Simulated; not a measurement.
Level of theory: DFT, PBEsol, scalar-relativistic, no spin polarisation; plane waves to 420 eV with PAW datasets, 10×10×10 k-mesh, Gaussian smearing of 0.05 eV; PAW files: the program's generated set soft_2.

The calculation on XSe, where X is one element, gave:

```json
{
 "Space group": "Fm-3m (No. 225)",
 "Conventional cell": "a = 5.663 Å, b = 5.663 Å, c = 5.663 Å, α = 90.00°, β = 90.00°, γ = 90.00°",
 "Volume": "22.70 Å³/atom",
 "Band gap": "zero (metallic)",
 "Density of states at the Fermi level": "0.62 states/(eV·atom)",
 "Formation energy from the elements (0 K, uncorrected)": "-0.11 eV/atom",
 "Bulk modulus (Birch–Murnaghan)": "72 GPa",
 "Pressure derivative B0′": "5.3"
}
```

Sites: X on 4b, Se on 4a.

Question: Which element is X?
A. Pb
B. Hg
C. Au
D. Tl

Answer: B. X is Hg, so the compound is HgSe.

This is a trial structure; measured cells of the compound in the Crystallography Open Database are in space group F-43m.

Spin–orbit coupling, which matters for such heavy elements, is left out.

Cost: 5 of the runs behind this (PBEsol single point; inputs of 2 atoms) took 1.4 to 5 s of wall time each (median 1.4 s), on 4 threads (processor not recorded). The program was a development build.
